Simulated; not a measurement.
All numbers below come from DFT PBE, scalar-relativistic, plane waves, PAW. Cutoff 420 eV, Γ-centred meshes of about 0.25 Å⁻¹ or finer for metals and 0.3 Å⁻¹ for insulators (2π included), Gaussian smearing. No spin polarisation.

These are static total energies at zero pressure.

Two forms of ZnBi2O2 were relaxed alike.

A. Space group Ibam (No. 72), orthorhombic, a = 6.861 Å, b = 12.096 Å, c = 5.873 Å. Zn is surrounded by 4 O at 2.00 Å; Bi is surrounded by 1 O at 2.14 Å; O has 2 Zn at 2.00 Å and 1 Bi at 2.14 Å.

B. Space group Pbam (No. 55), orthorhombic, a = 4.650 Å, b = 10.800 Å, c = 4.644 Å. Zn has 2 O at 1.80 Å; around Bi lie 2 O at 2.39 Å; O is surrounded by 1 Zn at 1.80 Å and 2 Bi at 2.39 Å.

**Question.** Which is lower in energy, and by how much?

**Answer.** A is lower, by 148 meV/atom. A has space group Ibam (No. 72), 24.4 Å³/atom and no gap on its mesh; B has space group Pbam (No. 55), 23.3 Å³/atom and no gap. Counting O atoms around Bi and Zn (those within 1.25 times the shortest such distance or 1.15 times the sum of covalent radii, 1.27 where that leaves under three), A has Zn 4, Bi 1 and B has Zn 2, Bi 2. The lower one is the more open, so pressure narrows the difference. Both come from trial cells of a structure search.

Spin–orbit coupling, which can matter for Bi, is left out. With atoms moved at random, A came back. B had no clear such test and can be a saddle point.

Time and hardware: of two of the runs behind this (PBE cell relaxation; inputs of 10 atoms), the shorter took 14 min of wall time and the longer 17 min, on one thread of Arm Neoverse V2. Launch command: `dft run input.yaml --threads 1 --pin off --max-ram 2560MiB --backend cpu --events-out ev --progress --plain --runs-dir out`. The hosts were shared, and the program was a development build.
